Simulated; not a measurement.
## Pressure against volume in InBiO2

It was reached by relaxing an invented guess, and it needn't be the stable form of this composition.

Theory: DFT PBE, scalar-relativistic, plane waves, PAW. Plane waves to 420 eV, a 12×12×4 mesh through Γ for the 8-atom cell and 0.10 eV Gaussian smearing; no spin polarisation.

```cif
data_structure
_symmetry_space_group_name_H-M 'P6_3/mmc'
_symmetry_Int_Tables_number 194
_cell_length_a 3.3902
_cell_length_b 3.3902
_cell_length_c 13.9621
_cell_angle_alpha 90.000
_cell_angle_beta 90.000
_cell_angle_gamma 120.000
_cell_volume 138.98
loop_
_atom_site_label
_atom_site_type_symbol
_atom_site_symmetry_multiplicity
_atom_site_Wyckoff_symbol
_atom_site_fract_x
_atom_site_fract_y
_atom_site_fract_z
_atom_site_occupancy
In1 In 2 a 0.00000 0.00000 0.00000 1
Bi1 Bi 2 c 0.66667 0.33333 0.75000 1
O1 O 4 f 0.66667 0.33333 0.57832 1
```

The cell was set to several volumes, with shape and atoms relaxed at each where symmetry leaves them free. Pressure is positive in compression, and energies count from the lowest row. No row has a gap on its mesh.

```tsv
row	V (Å³/atom)	P (GPa)	ΔE (meV/atom)
1	15.288	18.32	106.2
2	15.809	?	?
3	16.330	7.66	23.6
4	16.851	3.52	5.6
5	17.372	0.00	0.0
6	17.893	-2.98	4.9
7	18.415	-5.52	18.8
8	19.109	-8.30	49.0
```

Question: Find B = −V·ΔP/ΔV from rows 4 and 6 and from rows 1 and 3, and from the two its slope B′ and its value B0 at zero pressure.

Answer: Rows 4 and 6 give −(16.851 + 17.893)/2 × (-2.98 − (3.52))/(17.893 − 16.851) = 108.4 GPa at a mean pressure of 0.27 GPa. Rows 1 and 3 give −(15.288 + 16.330)/2 × (7.66 − (18.32))/(16.330 − 15.288) = 161.7 GPa at a mean pressure of 12.99 GPa. So B′ = (161.7 − 108.4)/(12.99 − (0.27)) = 4.19 and B0 = 108.4 − 4.19 × (0.27) = 107.3 GPa. A third-order Birch–Murnaghan fit to all the energies gives B0 = 107.7 GPa and B′ = 4.4.

Question: Estimate the pressure and energy of row 2.

Answer: From row 5, V0 = 17.372 × (1 + (0.00)/107.3) = 17.372 Å³/atom. Murnaghan's form P = (B0/B′)·[(V0/V)^B′ − 1] gives (107.3/4.19) × [(17.372/15.809)^4.19 − 1] = 12.41 GPa; the computed pressure is 12.55 GPa, so the estimate is off by -0.14 GPa. The work of compression from row 3, with the mean of the two pressures, gives ΔE = 23.6 + (12.41 + 7.66)/2 × (16.330 − 15.809)/160.2 × 1000 = 56.2 meV/atom (1 eV/Å³ = 160.2 GPa); the computed value is 56.3 meV/atom.

Spin–orbit coupling, which can matter for Bi, is left out. All volumes keep the k mesh of the relaxed cell. A later test with randomly moved atoms ended 9 meV/atom higher, in Cmcm at a loose tolerance, which is no clear verdict on its stability.

Wall-clock times with 8 atoms in the input, where recorded: PBE cell relaxation (2 runs), 4.6 to 69 s each; PBE fixed-volume relaxation (7 runs), 39 to 56 s each. They ran on one thread of Intel Xeon 6975P-C (Granite Rapids). Launch command: `dft run input.yaml --threads 1 --pin off --max-ram 2560MiB --backend cpu --events-out ev --progress --plain --runs-dir out`. This isn't a like-for-like benchmark. The hosts were shared with other jobs. The program was a development build.
